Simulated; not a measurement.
# Ta2Be under compression: one row to predict

The structure comes from a proposed guess, relaxed at this level; another structure or a mixture of phases may lie lower.

All numbers below come from DFT PBE, scalar-relativistic, plane waves, PAW. The final run on the 6-atom cell used 420 eV, a Γ-centred 8×8×8 mesh, 0.10 eV smearing and no spin polarisation.

```cif
data_structure
_symmetry_space_group_name_H-M 'I4/mcm'
_symmetry_Int_Tables_number 140
_cell_length_a 6.0311
_cell_length_b 6.0311
_cell_length_c 4.9159
_cell_angle_alpha 90.000
_cell_angle_beta 90.000
_cell_angle_gamma 90.000
_cell_volume 178.81
loop_
_atom_site_label
_atom_site_type_symbol
_atom_site_symmetry_multiplicity
_atom_site_Wyckoff_symbol
_atom_site_fract_x
_atom_site_fract_y
_atom_site_fract_z
_atom_site_occupancy
Ta1 Ta 8 h 0.83940 0.66060 0.50000 1
Be1 Be 4 a 0.00000 0.00000 0.75000 1
```

The cell was set to several volumes, with shape and atoms relaxed at each where symmetry leaves them free. Pressure is positive in compression, and energies count from the lowest row. No row has a gap on its mesh.

| row | V (Å³/atom) | P (GPa) | ΔE (meV/atom) |
| --- | --- | --- | --- |
| 1 | 13.113 | 29.63 | 150.2 |
| 2 | 13.560 | ? | ? |
| 3 | 14.007 | 12.81 | 34.4 |
| 4 | 14.454 | 6.03 | 8.3 |
| 5 | 14.901 | 0.00 | 0.0 |
| 6 | 15.348 | -5.28 | 7.5 |
| 7 | 15.795 | -9.87 | 28.7 |
| 8 | 16.391 | -15.06 | 75.3 |

Question: Find B = −V·ΔP/ΔV from rows 4 and 6 and from rows 1 and 3, and from the two its slope B′ and its value B0 at zero pressure.

Answer: Rows 4 and 6 give −(14.454 + 15.348)/2 × (-5.28 − (6.03))/(15.348 − 14.454) = 188.5 GPa at a mean pressure of 0.38 GPa. Rows 1 and 3 give −(13.113 + 14.007)/2 × (12.81 − (29.63))/(14.007 − 13.113) = 255.1 GPa at a mean pressure of 21.22 GPa. So B′ = (255.1 − 188.5)/(21.22 − (0.38)) = 3.20 and B0 = 188.5 − 3.20 × (0.38) = 187.3 GPa. A third-order Birch–Murnaghan fit to all the energies gives B0 = 186.5 GPa and B′ = 3.3.

Question: Estimate the pressure and energy of row 2.

Answer: From row 5, V0 = 14.901 × (1 + (0.00)/187.3) = 14.901 Å³/atom. Murnaghan's form P = (B0/B′)·[(V0/V)^B′ − 1] gives (187.3/3.20) × [(14.901/13.560)^3.20 − 1] = 20.62 GPa; the computed pressure is 20.59 GPa, so the estimate is off by +0.03 GPa. The work of compression from row 3, with the mean of the two pressures, gives ΔE = 34.4 + (20.62 + 12.81)/2 × (14.007 − 13.560)/160.2 × 1000 = 81.0 meV/atom (1 eV/Å³ = 160.2 GPa); the computed value is 80.6 meV/atom.

These runs have no spin–orbit coupling, which can matter for Ta. All volumes keep the k mesh of the relaxed cell. Symmetry constrained the relaxation, so the result can be a saddle point.

Wall times with 6 atoms in the input, where recorded: PBE cell relaxation (2 runs), 19 s to 1.8 min each; PBE fixed-volume relaxation (7 runs), 38 to 84 s each. They ran on one thread of AMD EPYC 7571. Launch command: `dft run input.yaml --threads 1 --pin off --max-ram 2560MiB --backend cpu --events-out ev --progress --plain --runs-dir out`. The times give a sense of scale, and aren't a controlled comparison. The hosts were shared with other jobs. The program was a development build.
